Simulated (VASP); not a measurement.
# Mg2ZnO3 (P1) in VASP: relaxation of cell and atoms with PBE

Aim: the relaxation of cell and atoms of Mg2ZnO3 with PBE.

Everything below comes from runs of VASP 6.6.1. Logs are shortened: lines on timing, memory, paths and dates and some standing lists are left out, and cuts for length are marked.

## Step 1: Starting point

The typed cell holds 12 atoms: a = 5.726 Å, b = 5.602 Å, c = 5.331 Å, α = 90.35°, β = 88.97°, γ = 60.16°.

The cell was built by a generator and needn't be a form met in nature.

## Step 2: Relaxation of cell and atoms, PBE

The input, INCAR:

```
SYSTEM = Mg2ZnO3
PREC = Normal ; ENCUT = 520
EDIFF = 1E-5 ; ISMEAR = 0
SIGMA = 0.05 ; LREAL = Auto
LASPH = .True. ; NELM = 80
ALGO = Fast ; ISIF = 3
LWAVE = .False. ; LCHARG = .False.
GGA = PE ; IBRION = 2
NSW = 110 ; EDIFFG = -0.03
ISYM = 0 ; KPAR = 2
```

The input, KPOINTS:

```
regular mesh
0
Gamma
  4 4 4
  0 0 0
```

The input, POSCAR:

```
Mg2ZnO3
1.0
    4.9368825600     -2.9009164000      0.0518393100
    4.8655157900      2.7773519100     -0.0175784100
    0.0180964400     -0.0634837300      5.3305021100
Mg Zn O
4 2 6
Direct
    0.8460157600      0.4884488500      0.4924097600
    0.5117224600      0.8282921900      0.9969125700
    0.1707397500      0.5066258500      0.0114492700
    0.5084555600      0.1581771800      0.4876188400
    0.1669993800      0.8197438800      0.4976481400
    0.8330954100      0.1660579200      0.9955056300
    0.4916318600      0.8491833500      0.3772106600
    0.1726139600      0.4971277200      0.3867772400
    0.8367779500      0.1672214500      0.3592688300
    0.8555616300      0.4976997100      0.8755829600
    0.4910518600      0.1667796800      0.8843066700
    0.1522030000      0.8513697700      0.8738697700
```

Potentials or basis: VASP PAW PBE potentials, release 64 (Mg, Zn, O).

Command:

```bash
cat potpaw_PBE.64/Mg/POTCAR potpaw_PBE.64/Zn/POTCAR potpaw_PBE.64/O/POTCAR > POTCAR
mpirun -np 2 vasp_std > vasp.out
```

OUTCAR:

```text
SYSTEM = Mg2ZnO3
   PREC = Normal
   ENCUT = 520
   EDIFF = 1E-5
   ISMEAR = 0
   LREAL = Auto
   LASPH = .True.
   NELM = 80
   ISIF = 3
   GGA = PE
   IBRION = 2
   NSW = 110
   EDIFFG = -0.03
   ISYM = 0

 ion  position               nearest neighbor table
   1  0.846  0.488  0.492-   9 1.96   8 1.97  10 2.05   7 2.14   3 3.17   5 3.20   6 3.22   5 3.25
                             4 3.26   6 3.26   2 3.26   4 3.27   4 3.29   2 3.30   3 3.39
   2  0.512  0.828  0.997-  11 1.94  10 2.01   7 2.03  12 2.11   4 3.19   6 3.22   6 3.23   3 3.25
                             1 3.26   3 3.28   4 3.29   3 3.30   1 3.30   5 3.31
   3  0.171  0.507  0.011-  11 1.98  10 1.98   8 2.00  12 2.02   5 3.11   1 3.17   6 3.21   4 3.24
                             2 3.25   5 3.26   2 3.28   6 3.29   2 3.30   6 3.33   4 3.37   1 3.39
   4  0.508  0.158  0.488-   7 1.87   8 2.00   9 2.01  11 2.11   2 3.19   6 3.20   5 3.22   3 3.24
                             1 3.26   5 3.27   1 3.27   2 3.29   1 3.29   6 3.32   5 3.33   3 3.37
   5  0.167  0.820  0.498-   8 1.88  12 2.01   7 2.04   9 2.08   3 3.11   1 3.20   4 3.22   1 3.25
                             3 3.26   4 3.27   2 3.31   4 3.33
   6  0.833  0.166  0.996-  12 1.90   9 1.94  10 2.03  11 2.05   4 3.20   3 3.21   2 3.22   1 3.22
                             2 3.23   1 3.26   3 3.29   4 3.32   3 3.33
   7  0.492  0.849  0.377-   4 1.87   2 2.03   5 2.04   1 2.14
   8  0.173  0.497  0.387-   5 1.88   1 1.97   3 2.00   4 2.00
   9  0.837  0.167  0.359-   6 1.94   1 1.96   4 2.01   5 2.08
  10  0.856  0.498  0.876-   3 1.98   2 2.01   6 2.03   1 2.05
  11  0.491  0.167  0.884-   2 1.94   3 1.98   6 2.05   4 2.11
  12  0.152  0.851  0.874-   6 1.90   5 2.01   3 2.02   2 2.11

IMPORTANT INFORMATION: All symmetrisations will be switched off!
NOSYMM: (Re-)initialisation of all symmetry stuff for point group C_1.

----------------------------------------------------------------------------------------

                                     Primitive cell

  volume of cell :     148.3029

  direct lattice vectors                    reciprocal lattice vectors
     4.936882560 -2.900916400  0.051839310     0.099819794 -0.174885059 -0.002421674
     4.865515790  2.777351910 -0.017578410     0.104246449  0.177441749  0.001759342
     0.018096440 -0.063483730  5.330502110    -0.000626977  0.002285913  0.187628941

  length of vectors
     5.726326282  5.602431306  5.330910842     0.201381826  0.205805714  0.187643912

  position of ions in fractional coordinates (direct lattice)
     0.846015760  0.488448850  0.492409760
     0.511722460  0.828292190  0.996912570
     0.170739750  0.506625850  0.011449270
     0.508455560  0.158177180  0.487618840
     0.166999380  0.819743880  0.497648140
     0.833095410  0.166057920  0.995505630
     0.491631860  0.849183350  0.377210660
     0.172613960  0.497127720  0.386777240
     0.836777950  0.167221450  0.359268830
     0.855561630  0.497699710  0.875582960
     0.491051860  0.166779680  0.884306670
     0.152203000  0.851369770  0.873869770

  ion indices of the primitive-cell ions
[... 111 lines left out ...]
   LHFCALC =     F    Hartree Fock is set to
   AEXX    =    0.0000 exact exchange contribution
   IVDW    =     0    specifies the selected vdW correction
   LEPSILON=     F    determine dielectric tensor
   LRPA    =     F    only Hartree local field effects (RPA)
 conjugate gradient relaxation of ions
 non-spin polarized calculation
 RMM-DIIS sequential band-by-band and
 Gauss-broadening in eV      SIGMA  =   0.05
  energy-cutoff  :      520.00
  volume of cell :      148.30
 maximum number of plane-waves:      4019
   NGX = 21   NGY = 21   NGZ = 19

--------------------------------------- Ionic step        1  -------------------------------------------

 number of electron      67.9999961 magnetization

 Free energy of the ion-electron system (eV)
  ---------------------------------------------------
  ext. energy  EPLUGINS =         0.00000000
  ---------------------------------------------------
  free energy    TOTEN  =       -64.46749764 eV

  energy without entropy =      -64.46749764  energy(sigma->0) =      -64.46749764

------------------------ aborting loop because EDIFF is reached ----------------------------------------

  FORCE on cell =-STRESS in cart. coord.  units (eV):
  Direction    XX          YY          ZZ          XY          YZ          ZX
  --------------------------------------------------------------------------------------
  -------------------------------------------------------------------------------------
  Total        2.4047500      0.3910105     -2.1474881      3.0276588      2.4221427      0.4739254
  in kB       25.9795065      4.2242477    -23.2002002     32.7090474     26.1674065      5.1200113
  external PRESSURE =       2.3345180 kB  Pullay stress =       0.0000000 kB
[... 119 lines left out ...]
  FREE ENERGIE OF THE ION-ELECTRON SYSTEM (eV)
  ---------------------------------------------------
  free  energy   TOTEN  =       -64.9078754227 eV

  energy  without entropy=      -64.9078754227  energy(sigma->0) =      -64.90787542

 E-fermi :   1.0933     XC(G=0): -10.0044

 val. band max:        0.8573209851   @ k =   0.0000   0.0000   0.0000
 cond. band min:       3.4000432735   @ k =   0.0000   0.0000   0.0000
 fundamental gap:      2.5427222884
 Fermi energy:         1.0933168755

 k-point     1 :       0.0000    0.0000    0.0000
  band No.  band energies     occupation
      1     -15.7639      2.00000
      2     -15.1225      2.00000
      3     -15.0347      2.00000
      4     -14.9638      2.00000
      5     -14.9397      2.00000
      6     -14.8557      2.00000
[... 1045 lines left out ...]
     40       8.5984      0.00000
     41       9.7955      0.00000

 [... further k-points ...]

[... ionic steps 4 to 10 ...]

--------------------------------------- Ionic step       11  -------------------------------------------

 number of electron      68.0000029 magnetization

------------------------ aborting loop because EDIFF is reached ----------------------------------------
[... 87 lines left out ...]
--------------------------------------- Ionic step       13  -------------------------------------------

 number of electron      68.0000038 magnetization

 Free energy of the ion-electron system (eV)
  ---------------------------------------------------
  ext. energy  EPLUGINS =         0.00000000
  ---------------------------------------------------
  free energy    TOTEN  =       -65.01444734 eV

  energy without entropy =      -65.01444734  energy(sigma->0) =      -65.01444734

 E-fermi :   1.1162     XC(G=0):  -9.9721

 val. band max:        0.8429695880   @ k =   0.0000   0.0000   0.0000
 cond. band min:       3.3355030832   @ k =   0.0000   0.0000   0.0000
 fundamental gap:      2.4925334952
 Fermi energy:         1.1162335182

 k-point     1 :       0.0000    0.0000    0.0000
  band No.  band energies     occupation
      1     -15.7720      2.00000
      2     -15.1252      2.00000
      3     -15.0360      2.00000
      4     -14.9911      2.00000
      5     -14.9441      2.00000
      6     -14.9356      2.00000
[... 1086 lines left out ...]
  FREE ENERGIE OF THE ION-ELECTRON SYSTEM (eV)
  ---------------------------------------------------
  free  energy   TOTEN  =       -65.0144473401 eV

  energy  without entropy=      -65.0144473401  energy(sigma->0) =      -65.01444734

 reached required accuracy - stopping structural energy minimisation
```

CONTCAR:

```text
Mg2ZnO3
   1.00000000000000
     4.9415736283644778   -2.8527785712932960   -0.0007790258050452
     4.9387734328263964    2.8490849906191955   -0.0005287157292431
    -0.0004187009397762    0.0013116305805829    5.2155365252735102
  Mg              Zn              O
     4     2     6
Direct
     0.8373572268003371    0.4973286759865055    0.4949463334184890
     0.5016652407922121    0.8347990197294088    0.9950849488270376
     0.1689173171068950    0.5020184701510448    0.9946924548688976
     0.5042969746288084    0.1648457647217232    0.4950397046698108
     0.1712034648455550    0.8308611651916241    0.4928532125355005
     0.8347317214193253    0.1690488424909453    0.9927291701779344
     0.5075559814599564    0.8312543094891114    0.3781769026972116
     0.1704506142720244    0.4944232757955955    0.3776882836864084
     0.8344163111730387    0.1673841759901777    0.3807597845649215
     0.8355822587538200    0.5050203417385756    0.8779763967267968
     0.4987851429948533    0.1679763951381157    0.8779860012863666
     0.1719063257531706    0.8317671135771608    0.8806271465406313

  0.00000000E+00  0.00000000E+00  0.00000000E+00
  0.00000000E+00  0.00000000E+00  0.00000000E+00
  0.00000000E+00  0.00000000E+00  0.00000000E+00
  0.00000000E+00  0.00000000E+00  0.00000000E+00
  0.00000000E+00  0.00000000E+00  0.00000000E+00
  0.00000000E+00  0.00000000E+00  0.00000000E+00
  0.00000000E+00  0.00000000E+00  0.00000000E+00
  0.00000000E+00  0.00000000E+00  0.00000000E+00
  0.00000000E+00  0.00000000E+00  0.00000000E+00
  0.00000000E+00  0.00000000E+00  0.00000000E+00
  0.00000000E+00  0.00000000E+00  0.00000000E+00
  0.00000000E+00  0.00000000E+00  0.00000000E+00
```

Run time: 13 min. Hardware: 2 MPI ranks of Intel Xeon Platinum 8375C at 2.90GHz (Ice Lake), shared host; peak memory 0.26 GiB.

Results:

* Free energy: -65.0144 eV
* Relaxed volume: 12.24 Å³/atom
* Relaxed cell: a = 5.706 Å, b = 5.702 Å, c = 5.216 Å, α = 90.00°, β = 90.02°, γ = 59.98°
* Space group after relaxing (to 0.05 Å): Cmc2_1 (No. 36)
* Energy gained by relaxing: 45.6 meV/atom
* Ionic steps: 13
* Pressure after relaxing: -0.2 GPa
* Largest force after relaxing: 0.027 eV/Å
* Band gap on the k mesh: 2.49 eV, direct

Forces on the atoms (eV/Å):
```
Mg   0.026  0.006 -0.004
Mg  -0.003 -0.008 -0.002
Mg  -0.026 -0.006  0.006
Mg   0.002 -0.006 -0.010
Zn  -0.002 -0.007 -0.016
Zn  -0.011 -0.018 -0.003
O    0.021  0.006 -0.003
O    0.003  0.006  0.016
O    0.000  0.006  0.005
O    0.003 -0.003  0.001
O   -0.011  0.005  0.005
O   -0.003  0.017  0.007
```

The path:
| step | energy change (eV) | largest force (eV/Å) | pressure (GPa) | volume (Å³) |
| --- | --- | --- | --- | --- |
| 1 | 0.0000 | 1.7203 | 0.23 | 148.30 |
| 2 | -0.4388 | 0.5594 | -1.24 | 148.64 |
| 3 | -0.4404 | 0.5612 | -1.30 | 148.66 |
| 4 | -0.5144 | 0.2789 | 0.29 | 146.53 |
| 5 | -0.5181 | 0.2912 | 0.82 | 145.90 |
| 6 | -0.5381 | 0.1357 | 0.04 | 146.88 |
| 7 | -0.5392 | 0.1702 | -0.34 | 147.20 |
| 8 | -0.5441 | 0.0827 | -0.05 | 146.83 |
| 9 | -0.5443 | 0.1025 | 0.18 | 146.68 |
| 10 | -0.5444 | 0.0969 | -0.01 | 146.72 |
| 11 | -0.5461 | 0.0447 | 0.23 | 146.59 |
| 12 | -0.5463 | 0.0378 | 0.20 | 146.54 |
| 13 | -0.5469 | 0.0273 | -0.18 | 146.91 |

Final structure:
```cif
data_structure
_symmetry_space_group_name_H-M 'P 1'
_symmetry_Int_Tables_number 1
_cell_length_a 5.7059
_cell_length_b 5.7016
_cell_length_c 5.2155
_cell_angle_alpha 90.002
_cell_angle_beta 90.019
_cell_angle_gamma 59.978
_cell_volume 146.91
loop_
_atom_site_label
_atom_site_type_symbol
_atom_site_fract_x
_atom_site_fract_y
_atom_site_fract_z
_atom_site_occupancy
Mg1 Mg 0.83736 0.49733 0.49495 1
Mg2 Mg 0.50167 0.83480 0.99508 1
Mg3 Mg 0.16892 0.50202 0.99469 1
Mg4 Mg 0.50430 0.16485 0.49504 1
Zn1 Zn 0.17120 0.83086 0.49285 1
Zn2 Zn 0.83473 0.16905 0.99273 1
O1 O 0.50756 0.83125 0.37818 1
O2 O 0.17045 0.49442 0.37769 1
O3 O 0.83442 0.16738 0.38076 1
O4 O 0.83558 0.50502 0.87798 1
O5 O 0.49879 0.16798 0.87799 1
O6 O 0.17191 0.83177 0.88063 1
```

Levels at points of the mesh, in eV from the valence-band top:
```csv
k point,band 32,band 33,band 34,band 35,band 36,band 37
"(0.00, 0.00, 0.00)",-0.10,-0.06,0.00,2.49,6.77,8.07
"(0.50, 0.00, 0.00)",-0.37,-0.29,-0.24,4.95,5.33,7.35
"(0.00, 0.50, 0.00)",-0.36,-0.29,-0.24,4.96,5.33,7.37
"(0.50, 0.50, 0.00)",-0.47,-0.22,-0.17,4.87,5.56,6.96
"(0.00, 0.00, 0.50)",-0.26,-0.22,-0.22,4.90,4.90,8.32
"(0.50, 0.00, 0.50)",-0.60,-0.36,-0.36,6.09,6.09,6.55
"(0.00, 0.50, 0.50)",-0.60,-0.36,-0.36,6.09,6.09,6.55
"(0.50, 0.50, 0.50)",-0.59,-0.43,-0.43,6.06,6.06,6.66
```

PBE gaps usually lie below the measured ones, often by a third to a half.
